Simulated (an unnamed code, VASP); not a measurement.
ZnH2: VASP beside the unnamed code

INCAR

```
PREC     = Accurate       # precision mode
ENCUT    = 600            # plane-wave cutoff, eV
EDIFF    = 1E-6           # SCF threshold, eV
ISMEAR   = 0              # smearing method
SIGMA    = 0.1            # smearing width, eV
LREAL    = F              # projectors in reciprocal space
LASPH    = T              # aspherical terms in the spheres
NELM     = 100            # most SCF steps
ALGO     = Normal         # electronic algorithm
ISIF     = 3              # what is computed and relaxed
LWAVE    = F              # write WAVECAR
LCHARG   = F              # write CHGCAR
GGA      = PE             # functional
IBRION   = 2              # ionic algorithm
NSW      = 100            # ionic steps
EDIFFG   = -0.01          # ionic threshold
```

KPOINTS

```
regular mesh
0
Gamma
  18 18 18
```

File POSCAR:

```
ZnH2
1.0
    0.0000000000      2.2920447074      2.2920447074
    2.2920447074      0.0000000000      2.2920447074
    2.2920447074      2.2920447074      0.0000000000
Zn H
1 2
Direct
    0.7500000000      0.7500000000      0.7500000000
    0.0000000000      0.0000000000      0.0000000000
    0.2500000000      0.2500000000      0.2500000000
```

Input for the unnamed code:

```yaml
crystal:
  lattice:
    - [0.0, 2.2920447074, 2.2920447074]
    - [2.2920447074, 0.0, 2.2920447074]
    - [2.2920447074, 2.2920447074, 0.0]
  atoms:
    - { symbol: Zn, position: [0.75, 0.75, 0.75] }
    - { symbol: H, position: [0.0, 0.0, 0.0] }
    - { symbol: H, position: [0.25, 0.25, 0.25] }
basis:
  ecutwfc: 420
kpoints:
  mp_grid: { grid: [18, 18, 18] }
hamiltonian:
  xc: pbe
scf:
  occupations: { method: gaussian, width: 0.1 }
output:
  forces: true
  stress: true
  eigenvalues: true
relax:
  adjacent_minimum: "off"
  f_tol: 0.01
  max_steps: 80
  cell: { stress_tol: 0.05 }
```

Alike in both runs: task relaxation of cell and atoms; functional PBE; k mesh 18 × 18 × 18; occupations gaussian, width 0.1 eV; no spin polarisation.

```csv
,VASP,unnamed code
version,VASP 6.6.1,unnamed code
potentials or method,"VASP PAW PBE potentials, release 64 (Zn, H)","scalar-relativistic, plane waves, PAW"
plane-wave cutoff (eV),600,420
valence electrons in the cell,14,14
```

|  | VASP | unnamed code | unnamed code less VASP |
| --- | --- | --- | --- |
| gap on the k mesh at the Fermi level, each at its own relaxed structure (eV) | none | none | - |
| relaxed volume (Å³/atom) | 7.93 | 7.90 | -0.029 |
| relaxed cell length with the largest relative difference (Å) | 3.228 | 3.225 | -0.0039 |

A gap of «none» marks a metal or a gap that the smearing closes.

Time and hardware:

- unnamed code: 21 s of wall time on 1 thread of an Arm Neoverse V2, started by `dft run input.yaml --threads 1 --pin off --max-ram 2048MiB --backend cpu --events-out ev --progress --plain --runs-dir out`.

Each time is that of a single run on a host shared with other jobs, which can slow it. The unnamed code's time covers its whole relaxation, of 4 steps. The unnamed code was a development build.
